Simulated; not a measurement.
**ZrO2 — ⁹¹Zr nuclear quadrupole resonance**

Cell: a measured structure from the Crystallography Open Database (COD), its atoms then relaxed with PBE in this cell.

```cif
data_ZrO2
_symmetry_space_group_name_H-M 'P2_1/c'
_symmetry_Int_Tables_number 14
_cell_length_a 5.0701
_cell_length_b 5.2095
_cell_length_c 5.1975
_cell_angle_alpha 90.000
_cell_angle_beta 98.441
_cell_angle_gamma 90.000
loop_
_atom_site_label
_atom_site_type_symbol
_atom_site_symmetry_multiplicity
_atom_site_Wyckoff_symbol
_atom_site_fract_x
_atom_site_fract_y
_atom_site_fract_z
Zr Zr 4 e 0.2769 0.0402 0.2106
O5 O 4 e 0.0836 0.3614 0.3195
O9 O 4 e 0.4451 0.7603 0.4850
```

One atom of each set is listed.

Level of theory: DFT, r2SCAN, plane waves and PAW (field gradients read without the response of the frozen cores, which leaves them typically 4 to 6 % off), scalar-relativistic, 500 eV cutoff, Γ-centred 4×4×4 k-points, Fermi–Dirac smearing 0.02 eV.

⁹¹Zr: I = 5/2, Q = -176.0 mb (year-2017 value). Static lattice, zero field.

Problem. Predict the zero-field ⁹¹Zr lines of each site.

Solution. For I = 5/2 and η = 0 the lines are 3|C_Q|/20 and twice that; η pulls their ratio below 2.

| site | atoms | V_zz (10²¹ V/m²) | C_Q (MHz) | η | line frequencies (MHz) |
| --- | --- | --- | --- | --- | --- |
| Zr | 4 | 7.12 | -30.3 | 0.31 | 5.00, 8.92 |

At this cell the r2SCAN pressure is 6 GPa, so with r2SCAN the cell would grow if it were relaxed. Without spin–orbit coupling (the program notes it for Zr) the gradients can shift by some per cent, and by up to a factor of two, as the program warns.

Hardware: 1 thread of AMD EPYC 9R14 (Zen 4) (x86_64; 16 cores open to the job, memory cap 3.0 GiB, no GPU), a shared host with a load of 0.1 a core. Wall time 19 s, CPU time 19 s, peak memory 0.82 GiB.
